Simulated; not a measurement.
Suppose InHgO2 takes space group P4_2/mmc (No. 131), with In on 2f; Hg on 2a; O on 2d and 2e. The cell of InHgO2 is invented: ordered vacancies on the anion sites of perovskite (occupants of the shared sites, in ratio, O: 4, vacant: 2).

All numbers below come from an electronic-structure code, DFT PBE, scalar-relativistic, plane waves, PAW. Cutoff 420 eV, Γ-centred mesh, Gaussian smearing, no spin polarisation.

Energies over the elements count from the elements' standard structures at the same level (O₂ as a molecule), with no fitted energy shifts. The references include crystalline Hg.

Q: Which cell and coordinates does it relax to?

A:

Space group P4_2/mmc (No. 131). a = 3.977 Å, b = 3.977 Å, c = 9.443 Å, α = 90.00°, β = 90.00°, γ = 90.00°
```tsv
atom	site	symmetry	x	y	z
In	2f	-4m2	0.5000	0.5000	0.2500
Hg	2a	mmm.	0.0000	0.0000	0.0000
O	2d	mmm.	0.5000	0.0000	0.0000
O	2e	-4m2	0.0000	0.0000	0.2500
```

In is surrounded by 4 O at 2.81 Å and 4 O at 3.09 Å; Hg has 2 O at 1.99 Å and 2 O at 2.36 Å; O on a site of symmetry mmm is surrounded by 2 Hg at 1.99 Å, 4 In at 3.09 Å and 4 O at 3.09 Å; around O on a site of symmetry -4m2 lie 2 Hg at 2.36 Å, 4 In at 2.81 Å and 4 O at 3.09 Å. Another local minimum with the same sites may exist.

Q: And its energy and gap?

A: The energy over the elements is −0.09 eV/atom and the gap on the 10×10×4 mesh of the 8-atom cell is 0 eV (a metal). It lies below the elements, which doesn't yet make it stable against other compounds or structures.

The last run used Gaussian smearing of 0.10 eV. Spin–orbit coupling, which can matter for Hg, is left out. A structure relaxed within its symmetry needn't be a true minimum.

Wall time of the runs with 8 atoms in the input, where recorded: PBE single point, 6 s; PBE cell relaxation (2 runs), 91 s to 4.3 min each. They ran on one thread of Intel Xeon at 2.7 GHz. Launch command: `dft run input.yaml --threads 1 --pin off --max-ram 2560MiB --backend cpu --events-out ev --progress --plain --runs-dir out`. This isn't a like-for-like benchmark. The hosts were shared with other jobs. The program was a development build.
